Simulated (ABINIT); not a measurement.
**CuO in ABINIT: convergence with smearing width**

Input of the first run (smearing width 0.272 eV); the others differ in this setting and in those tied to it:

run.abi

```
# Pseudopotentials
pp_dirpath "./"
pseudos "Cu.GGA_PBE-JTH.xml, O.GGA_PBE-JTH.xml"

# Structure
acell 3.28802443 3.2880244235 5.38502486 Angstrom
rprim
     1.0000000000     0.0000000000     0.0000000000
    -0.4999999995     0.8660254041     0.0000000000
     0.0000000000     0.0000000000     1.0000000000
ntypat 2
znucl 29 8
natom 4
typat 1 1 2 2
xred
     0.6793560000     0.3419800000     0.0002900000
     0.3208880000     0.6606060000     0.4945060000
     0.6583240000     0.3454520000     0.6295720000
     0.3480200000     0.6737310000     0.1319860000
chkprim 0
chksymtnons 0
tolsym 1.0e-6

# Plane-wave basis
ecut 26.0
pawecutdg 48.0
pawxcdev 0

# k points
kptopt 1
ngkpt 6 6 4
nshiftk 1
shiftk 0.0 0.0 0.0

# Exchange and correlation
ixc -116133

# Bands and occupations
nband 30
occopt 6
tsmear 0.272 eV

# SCF cycle
nstep 100
tolvrs 1.0e-9

# Output
iomode 3
prtwf 0
prtden 0
prteig 0
prtebands 0
enunit 2
```

Potentials or basis: JTH PAW PBE v2.0.

Launch:

```console
$ mpirun --bind-to none -np 4 abinit run.abi > log 2>&1
```

The cell isn't the ideal one: atoms moved at random, drawn with an rms of 0.05 Å.

The cell comes from a database or a generator and needn't be the stable form of this composition.

Hardware: 4 MPI ranks on Arm Neoverse V1 (shared host).

```tsv
smearing width	energy less the tightest run (meV/atom)	pressure (GPa)	largest force (eV/Å)	SCF cycles	CPU time (s)
0.272 eV	0.43	-15.20	0.189	21	320
0.2 eV	0.79	-15.22	0.176	24	350
0.136 eV	0.55	-15.23	0.184	24	350
0.1 eV	0.19	-15.23	0.190	24	350
0.05 eV	-0.01	-15.25	0.202	24	360
0.025 eV	0.00	-15.26	0.207	21	320
0.01 eV	0.00	-15.27	0.202	24	360
```

Against the tightest run, the energy stays within 1 meV/atom from 0.272 eV on; the pressure stays within 0.1 GPa from 0.272 eV on. Not settled before the last step: the largest force (to 0.005 eV/Å). Narrower smearing needs a denser k mesh, so at a fixed mesh the narrowest width isn't the most accurate. The tightest run that finished is the yardstick and may itself not be fully converged.

Caveat, for the tightest run too: the k mesh is coarse (spacing up to 0.37 Å⁻¹), so the values aren't converged; the PAW data sets were made with another functional, which shifts forces and pressure a little; the run has no spin polarisation.
